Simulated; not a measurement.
input.yaml

```yaml
crystal:
  lattice:
    - [0.0, 2.5172986036, 2.5172986036]
    - [2.5172986036, 0.0, 2.5172986036]
    - [2.5172986036, 2.5172986036, 0.0]
  atoms:
    - { symbol: Co, position: [0.125, 0.125, 0.125], spin: -1.918 }
    - { symbol: Co, position: [0.875, 0.875, 0.875], spin: -1.918 }
hamiltonian:
  xc: r2scan
  pseudopotentials:
    kind: paw
    paw:
      Co: "pseudopotentials/Co.paw"
basis:
  ecutwfc: 500
  fft_grid_basis: typed
kpoints:
  mp_grid: { grid: [18, 18, 18], shift: [0, 0, 0] }
magnetization:
  spin_polarized: true
scf:
  occupations: { method: fermi_dirac, width: 0.05 }
```

and its output:

```
Engine: dft, x86_64-unknown-linux-gnu
Pseudopotentials: kind: paw
Pseudopotential: Co, paw, valence charge 17, recommended cutoff 500 eV (meta_gga) 
Functional definition: r2SCAN
  parameter k0 = 0.174
  parameter k1 = 0.065
  parameter a1 = 4.9479
  exchange = r2scan_x(k0 = k0, k1 = k1, a1 = a1)
  correlation = r2scan_c
Crystal: 2 atoms, lattice volume = 31.903 Å³
Basis set: ecut = 500 eV, 869 PW (Γ), exchange–correlation on 108×108×108 points (64 copies of the dense FFT grid, shifted against one another)
Bands: 23, of which v1, the nominal top of the filled ones, is band 17 counted from 1 (16 counted from 0)
Symmetry: 48 space group operations
Space group: Fd-3m (ITA 227), of the structure as read, at distance tolerance 3.2e-5 Å
Magnetic group: BNS 227.128 (UNI 1630), of the structure as read, at distance tolerance 3.2e-5 Å
k-points: 195 of 5832
Non-local potential: Co, projectors of the file, l = 0: 3, l = 1: 2, l = 2: 3, l = 3: 1
PAW form: soft (Blöchl's): semilocal exchange-correlation on the pseudo side does not see the compensation charge
PAW frozen core: Co, regenerated for the run's functional (the file was generated under x = pbe(κ = 0.804, μ = 0.2195149727645171), c = pbe(β = 0.06672455060314922))
PAW one-centre angular grid: Co, 590 points (default); XC on 160 Gauss nodes
Initial density: superposition of atomic densities (chi_scale 0.1, normalization cell)
Starting moments: Σ|m| = 3.836 μB on 2 of 2 sites
Initial wavefunctions: pseudopotential atomic-orbital guess
Functional: x = r2scan, c = r2scan; τ floored in thin density (d = 2e-4 eV/Å³)
iter 1 solved again at ethr=7.05e-4 eV; its pass at ethr=3.10e-3 eV (dr2=2.40e-1 eV) is discarded
SCF iter   1: F=—  HF=-10258.108541 eV  |F-HF|=—  |Δ(HF+E_count)|=         —  Δρ=5.59e-2 (↑5.59e-2 ↓3.03e-2)  dr2=2.51e-1  dr2_τ=7.61e-3  dr2_m=4.80e-1  M=-3.800 μB ∫|m|=3.944 μB  β_m=1.00  ethr=7.05e-4  ⟨swp⟩=3.0  Hψ=53511  notcnv=0
Mixer restart at iter 1: flushing history
spin=Collinear: Kerker preconditioning applied to the charge; magnetization (m = ρ↑ − ρ↓) channel mixes plain (no charge-response kernel on spin).
SCF iter   2: F=—  HF=-10258.250559 eV  |F-HF|=—  |Δ(HF+E_count)|=         —  Δρ=6.02e-2 (↑6.02e-2 ↓2.08e-2)  dr2=4.25e-1  dr2_τ=8.86e-3  dr2_m=4.01e-1  M=-4.209 μB ∫|m|=4.546 μB  β_m=1.00  ethr=7.05e-4  ⟨swp⟩=4.3  Hψ=21511  notcnv=0  defer=1
Mixer restart at iter 2: flushing history
SCF iter   3: F=—  HF=-10260.318956 eV  |F-HF|=—  |Δ(HF+E_count)|=    2.07e0  Δρ=8.41e-2 (↑8.41e-2 ↓4.80e-2)  dr2=3.33e0  dr2_τ=6.06e-3  dr2_m=1.20e-1  M=-3.725 μB ∫|m|=4.196 μB  β_m=1.00  ethr=1.47e-4  ⟨swp⟩=3.1  Hψ=22856  notcnv=0  defer=225
SCF iter   4: F=—  HF=-10260.173233 eV  |F-HF|=—  |Δ(HF+E_count)|=   1.46e-1  Δρ=2.52e-2 (↑2.52e-2 ↓2.23e-2)  dr2=6.51e-1  dr2_τ=2.57e-2  dr2_m=9.78e-4  M=-3.711 μB ∫|m|=4.198 μB  β_m=1.00  ethr=1.47e-4  ⟨swp⟩=3.3  Hψ=22984  notcnv=0  defer=225  κ⁻¹=1.0e0(r=1)
SCF iter   5: F=—  HF=-10260.350143 eV  |F-HF|=—  |Δ(HF+E_count)|=   1.77e-1  Δρ=1.04e-2 (↑1.04e-2 ↓8.58e-3)  dr2=1.71e-1  dr2_τ=8.91e-4  dr2_m=6.61e-4  M=-3.692 μB ∫|m|=4.177 μB  β_m=1.00  ethr=1.47e-4  ⟨swp⟩=3.0  Hψ=22059  notcnv=0  defer=213  κ⁻¹=4.2e-2(r=2)
SCF iter   6: F=—  HF=-10260.369967 eV  |F-HF|=—  |Δ(HF+E_count)|=   1.98e-2  Δρ=7.05e-3 (↑7.05e-3 ↓6.49e-3)  dr2=8.42e-2  dr2_τ=1.00e-3  dr2_m=2.56e-4  M=-3.676 μB ∫|m|=4.152 μB  β_m=1.00  ethr=1.47e-4  ⟨swp⟩=2.0  Hψ=14457  notcnv=0  defer=214  κ⁻¹=1.9e-3(r=3)
SCF iter   7: F=—  HF=-10260.293785 eV  |F-HF|=—  |Δ(HF+E_count)|=   7.62e-2  Δρ=8.25e-3 (↑8.25e-3 ↓6.18e-3)  dr2=3.44e-2  dr2_τ=1.52e-4  dr2_m=3.50e-4  M=-3.628 μB ∫|m|=4.075 μB  β_m=1.00  ethr=1.47e-4  ⟨swp⟩=3.2  Hψ=18301  notcnv=0  defer=214  κ⁻¹=5.3e-5(r=4)
SCF iter   8: F=—  HF=-10260.364552 eV  |F-HF|=—  |Δ(HF+E_count)|=   7.08e-2  Δρ=3.97e-3 (↑3.97e-3 ↓2.24e-3)  dr2=7.76e-3  dr2_τ=4.68e-5  dr2_m=3.67e-4  M=-3.663 μB ∫|m|=4.117 μB  β_m=1.00  ethr=1.01e-4  ⟨swp⟩=2.2  Hψ=18499  notcnv=0  defer=214  κ⁻¹=1.6e-5(r=5)
SCF iter   9: F=—  HF=-10260.363233 eV  |F-HF|=—  |Δ(HF+E_count)|=   1.32e-3  Δρ=1.43e-3 (↑1.43e-3 ↓1.15e-3)  dr2=7.73e-4  dr2_τ=2.67e-5  dr2_m=3.88e-5  M=-3.685 μB ∫|m|=4.146 μB  β_m=1.00  ethr=2.28e-5  ⟨swp⟩=2.0  Hψ=17989  notcnv=0  defer=215  κ⁻¹=1.5e-5(r=6)
SCF iter  10: F=—  HF=-10260.357487 eV  |F-HF|=—  |Δ(HF+E_count)|=   5.75e-3  Δρ=2.94e-3 (↑2.94e-3 ↓1.80e-3)  dr2=3.53e-3  dr2_τ=1.78e-5  dr2_m=1.21e-4  M=-3.690 μB ∫|m|=4.156 μB  β_m=1.00  ethr=2.27e-6  ⟨swp⟩=2.0  Hψ=17446  notcnv=0  defer=215  κ⁻¹=1.4e-5(r=7)
SCF iter  11: F=—  HF=-10260.367747 eV  |F-HF|=—  |Δ(HF+E_count)|=   1.03e-2  Δρ=1.06e-3 (↑1.06e-3 ↓8.79e-4)  dr2=6.38e-4  dr2_τ=1.65e-6  dr2_m=3.00e-6  M=-3.673 μB ∫|m|=4.138 μB  β_m=1.00  ethr=2.27e-6  ⟨swp⟩=2.0  Hψ=17783  notcnv=0  defer=215  κ⁻¹=2.3e-6(r=8)
SCF iter  12: F=—  HF=-10260.367862 eV  |F-HF|=—  |Δ(HF+E_count)|=   1.15e-4  Δρ=8.33e-4 (↑8.33e-4 ↓5.76e-4)  dr2=3.51e-4  dr2_τ=7.46e-7  dr2_m=5.79e-6  M=-3.672 μB ∫|m|=4.137 μB  β_m=1.00  ethr=1.88e-6  ⟨swp⟩=1.0  Hψ=9226  notcnv=0  defer=215  κ⁻¹=2.1e-6(r=8)
SCF iter  13: F=—  HF=-10260.367747 eV  |F-HF|=—  |Δ(HF+E_count)|=   1.15e-4  Δρ=5.70e-5 (↑5.70e-5 ↓4.37e-5)  dr2=1.29e-6  dr2_τ=1.64e-7  dr2_m=1.03e-7  M=-3.672 μB ∫|m|=4.135 μB  β_m=1.00  ethr=1.03e-6  ⟨swp⟩=2.6  Hψ=14708  notcnv=0  defer=215  κ⁻¹=6.1e-7(r=8)
SCF iter  14: F=—  HF=-10260.367749 eV  |F-HF|=—  |Δ(HF+E_count)|=   2.63e-6  Δρ=3.66e-5 (↑3.66e-5 ↓3.53e-5)  dr2=4.35e-7  dr2_τ=4.25e-8  dr2_m=4.16e-9  M=-3.672 μB ∫|m|=4.135 μB  β_m=1.00  ethr=3.80e-9  ⟨swp⟩=2.0  Hψ=13168  notcnv=0  defer=215  κ⁻¹=4.6e-7(r=8)
SCF iter  15: F=—  HF=-10260.367754 eV  |F-HF|=—  |Δ(HF+E_count)|=   4.11e-6  Δρ=3.55e-5 (↑3.55e-5 ↓1.77e-5)  dr2=3.63e-7  dr2_τ=7.97e-9  dr2_m=8.76e-8  M=-3.672 μB ∫|m|=4.135 μB  β_m=1.00  ethr=1.28e-9  ⟨swp⟩=2.1  Hψ=14261  notcnv=0  defer=215  κ⁻¹=2.6e-6(r=8)
SCF iter  16: F=—  HF=-10260.367757 eV  |F-HF|=—  |Δ(HF+E_count)|=   3.56e-6  Δρ=7.87e-6 (↑6.13e-6 ↓7.87e-6)  dr2=3.00e-8  dr2_τ=4.76e-10  dr2_m=4.80e-10  M=-3.671 μB ∫|m|=4.135 μB  β_m=1.00  ethr=1.07e-9  ⟨swp⟩=2.0  Hψ=15751  notcnv=0  defer=215  κ⁻¹=3.6e-7(r=8)
SCF iter  17: F=-10260.367757 eV  HF=-10260.367757 eV  |F-HF|=3.63e-8  |Δ(HF+E_count)|=   4.73e-8  Δρ=4.38e-6 (↑4.38e-6 ↓3.89e-6)  dr2=8.40e-9  dr2_τ=3.55e-10  dr2_m=6.29e-11  M=-3.671 μB ∫|m|=4.135 μB  ethr=8.82e-11  ⟨swp⟩=1.0  Hψ=25238  notcnv=0
SCF 1 converged in 17 iterations: F = -10260.367757 eV  dr2 = 8.40e-9
this state was not tested for a lower state beside it, because the mixer in use, unlike msr1, does not test its closes by its own steps (another_mixer; see scf.mixing.algorithm and scf.lower_state_search)
SCF converged after 17 iterations
Magnetization: -3.6714 μB (15.1643 up, 18.8357 down)
Absolute magnetization: 4.1399 μB (∫|ρ↑−ρ↓|, with the PAW one-centre terms)
Spin contamination: 0.1393 ħ² per cell (⟨S²⟩ above its minimum at these occupations)
Per-site moments (μB) at R_I (Å): [(-1.916522898047909, 0.8992683725968361), (-1.9165228980479079, 0.8992683725968361)]
Free energy (F): -10260.367757 eV
Harris-Foulkes:  -10260.367757 eV  (|F-HF|=3.63e-8)
Internal energy: -10260.354278 eV  (E = F + TS)
E sigma→0 (E₀):  -10260.361018 eV
Entropy (-TS):   -0.013479 eV (-6.739 meV/atom)
Fermi energy:    11.381564 eV
--- Per-component energies (eV) ---
  E_band       = -781.213915
  E_kinetic    = 909.871545
  E_local      = -7384.770419  (includes V_loc(G=0)·N_el)
  E_nonlocal   = 921.262017
  E_hartree    = 3114.676208
  E_xc         = -311.863196
  E_vxc        = -455.209161  (∫ρ·V_xc dr)
  E_paw        = -3056.320366  (= ΣΔE_a)
  E_vpaw       = -1031.180859  (= ΣTr[D̂ρ^β])
  E_aug_tail   = 0.000069  (compensation charges beyond the density's cutoff)
  E_vtau       = 29.469565  (kinetic-family band-sum trace: ∫τ·v_τ [+ j·A + Jᵃ·Aᵃ] dr)
  E_ewald      = -4452.619724
  E_core_change = -0.590412  (= ΣΔE_core)
  E_smearing   = -0.013479  (= −TS)
  E_closure    = -0.000000  (closes the sum)
  Σ components = -10260.367757   (vs F -10260.367757, Δ=0.00e0)
```

Command:

```sh
dft run input.yaml --threads 1 --pin off --max-ram 3584MiB --backend cpu --events-out ev --progress --plain --runs-dir out
```

On 1 thread of Intel(R) Xeon(R) Platinum 8259CL CPU @ 2.50GHz (Skylake/Cascade Lake) (shared host) this took about 87 s of wall time and 87 s of CPU time.
